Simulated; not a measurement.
Computed with DFT PBE, scalar-relativistic, plane waves, PAW, and for the lanthanide a 4f-in-core norm-conserving potential. Settings: cutoff 690 eV, Γ-centred meshes spaced at most about 0.3 Å⁻¹, and about 0.25 Å⁻¹ or finer for metals (2π included), Gaussian smearing. No spin polarisation.

Each guess is relaxed in cell and atoms at zero pressure, on a coarse mesh first where it starts far from rest and then on a converged one. The steps can't lower the symmetry of the start, but it can rise. Energies are static (0 K, no zero-point motion).

Two unrelaxed guesses for Sm₃O:

A.

Space group I4/mmm (No. 139). a = 5.009 Å, b = 5.009 Å, c = 9.760 Å, α = 90.00°, β = 90.00°, γ = 90.00°
```csv
atom,site,symmetry,x,y,z
Sm,4d,-4m2,0.0000,0.5000,0.2500
Sm,2b,4/mmm,0.5000,0.5000,0.0000
O,2a,4/mmm,0.0000,0.0000,0.0000
```

B.

Space group I4/mmm (No. 139). a = 5.533 Å, b = 5.533 Å, c = 6.589 Å, α = 90.00°, β = 90.00°, γ = 90.00°
| atom | site | symmetry | x | y | z |
| --- | --- | --- | --- | --- | --- |
| Sm | 4c | mmm. | 0.0000 | 0.5000 | 0.0000 |
| Sm | 2a | 4/mmm | 0.0000 | 0.0000 | 0.0000 |
| O | 2b | 4/mmm | 0.0000 | 0.0000 | 0.5000 |

Question: Which guess leads to the lower structure, and by how much?

Answer: A ends lower, by 77 meV/atom. A: I4/mmm at 30.6 Å³/atom → I4/mmm at 26.4 Å³/atom; B: I4/mmm at 25.2 Å³/atom → Im-3m at 24.2 Å³/atom. Counting Sm atoms around O (those within 1.25 times the shortest such distance or 1.15 times the sum of covalent radii, 1.27 where that leaves under three), the end of A has O 4 and the end of B has O 6. End of A. Conventional cell: a = 3.999 Å, c = 13.197 Å. Around Sm on a site of symmetry -4m2 lie 4 Sm at 2.83 Å, 4 O at 3.86 Å and 8 Sm at 3.86–4.00 Å; Sm on a site of symmetry 4/mmm has 4 O at 2.83 Å and 12 Sm at 3.86–4.00 Å; around O lie 4 Sm at 2.83 Å. End of B. Conventional cell: a = 5.781 Å. Around Sm lie 2 O at 2.89 Å, 4 Sm at 2.89 Å, 4 O at 4.09 Å and 8 Sm at 4.09 Å; around O lie 6 Sm at 2.89 Å.

Ends held by symmetry can be saddle points. In I4/mmm, Im-3m an odd number of valence electrons (the lanthanide is held trivalent, its 4f shell in the core) allows no gap without spin; another valence of the lanthanide, a larger cell or a magnetic state could open one.

The lanthanide is trivalent by construction, without f bands, f moments or other valences.
